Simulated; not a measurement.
LuN (rocksalt), relaxed with r2SCAN: it is cubic, Fm-3m (No. 225); a = 4.738 Å in the conventional setting, 13.29 Å³ an atom. Lu is surrounded by 6 N at 2.37 Å; N is surrounded by 6 Lu at 2.37 Å. It was then strained (uniaxial along x, other directions held), atoms relaxed again within the symmetry left. Unstrained, HSE06 gives 0.847 eV (Γ → X, 6×6×6 mesh), and the band edges keep their places in every row. Only one sign of strain is shown, since it lowers the symmetry, and equivalent edge states can then move with another slope on the other side. Stress is positive in compression. The values are computed, spin-unpolarised, and not measurements.

Axes as in this cell:
```
Lu N
1.0
     0.00000    2.36891    2.36891
     2.36891    0.00000    2.36891
     2.36891    2.36891    0.00000
Lu N
1 1
Direct
  0.00000 0.00000 0.00000
  0.50000 0.50000 0.50000
```

```tsv
strain (%)	ε	ΔE_g, HSE06 (eV)	Δσ_xx, r2SCAN (GPa)
+0.45	+0.0045	+0.005	-1.71
+2.13	+0.0213	+0.028	-7.30
+3.0	+0.0300	+0.041	-9.75
```

Fit ΔE_g = a x + b x² to these rows by least squares, with x = ε.
The normal equations take Σx² = 1.374e-03, Σx³ = 3.675e-05, Σx⁴ = 1.016e-06, ΣxΔE = 1.849e-03 and Σx²ΔE = 4.970e-05, and give a = +1.15 eV, b = +7.4 eV; the largest residual is 0.000 eV.

Fit the change of σ_xx in the same way.
Δσ_xx = -387.3 x + (2079) x² GPa. The slope, 387 GPa, is C₁₁ in these axes.

Predict the withheld row at +1.15 % (x = +0.0115).
ΔE_g ≈ +1.15 × (+0.0115) + (7.4) × (+0.0115)² = +0.014 eV, and Δσ_xx ≈ -4.18 GPa. The runs give +0.014 eV and -4.18 GPa, off by 0.000 eV and 0.00 GPa.

The runs are scalar-relativistic, without spin-orbit coupling.

Wall times with 2 atoms in the input: r2SCAN single point (5 runs), 2 to 13 s each; HSE06 single point (5 runs), 22 s to 3.1 min each. They ran on 2 to 4 threads (processor not recorded). Launch command of the longest: `dft run input.yaml --threads 2 --pin off --max-ram 2211MiB --backend cpu --events-out ev --progress --plain --runs-dir out`. This isn't a like-for-like benchmark. The program was a development build.
